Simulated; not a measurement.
All numbers below come from DFT PBE, scalar-relativistic, plane waves, PAW. Settings: cutoff 420 eV, Γ-centred meshes spaced at most about 0.3 Å⁻¹, and about 0.25 Å⁻¹ or finer for metals (2π included), Gaussian smearing. No spin polarisation.

All energies are static (0 K, no zero-point motion).

Question: Which of these relaxed structures of Be₂Se₃ is the lowest in energy?
A.

```
Be Se
1.0
     1.77101    1.02249    8.40289
    -1.77101    1.02249    8.40289
     0.00000   -2.04498    8.40289
Be Se
2 3
Direct
  0.14242 0.14242 0.14242
  0.61529 0.61529 0.61529
  0.23119 0.23119 0.23119
  0.78029 0.78029 0.78029
  0.00082 0.00082 0.00082
```

B.

```
Be Se
1.0
     8.05338    0.00000    0.00000
     0.00000    1.83789    3.32331
     0.00000   -1.83789    3.32331
Be Se
2 3
Direct
  0.74678 0.44171 0.44171
  0.25322 0.44171 0.44171
  0.83574 0.77526 0.77526
  0.16426 0.77526 0.77526
  0.50000 0.55574 0.55574
```

C.

```
Be Se
1.0
     1.76986    1.02183    8.15186
    -1.76986    1.02183    8.15186
     0.00000   -2.04365    8.15186
Be Se
2 3
Direct
  0.40470 0.40470 0.40470
  0.59530 0.59530 0.59530
  0.00000 0.00000 0.00000
  0.22496 0.22496 0.22496
  0.77504 0.77504 0.77504
```

D.

```
Be Se
1.0
    -1.79699    4.44009    3.00299
     1.79699   -4.44009    3.00299
     1.79699    4.44009   -3.00299
Be Se
2 3
Direct
  0.56141 0.73291 0.82850
  0.90441 0.73291 0.17150
  0.67609 0.01567 0.66043
  0.35524 0.01567 0.33958
  0.00285 0.00285 0.00000
```

Answer: D. The next of these, B, lies 73 meV/atom higher. Forms: D Imm2; B Amm2; A R3m; C R-3m. Counting Se atoms around Be (those within 1.25 times the shortest such distance or 1.15 times the sum of covalent radii, 1.27 where that leaves under three; a plus sign parts nearer from farther groups; a slash parts the counts of unlike sites): D has Be 4; B has Be 4; A has Be 4/6; C has Be 3+3. All come from invented guesses. The lowest form computed isn't among them: it has space group P1 (No. 1), 20.9 Å³/atom and lies 30 meV/atom below the best shown.

No dispersion correction is applied, so the spacing and binding between layers, chains or molecules are poorly described (R3m, R-3m), and this can change margins and order among such cells. Cells relaxed within their symmetry can be saddle points. Some types were kept out of the candidates beforehand, so the set may lack a known form.
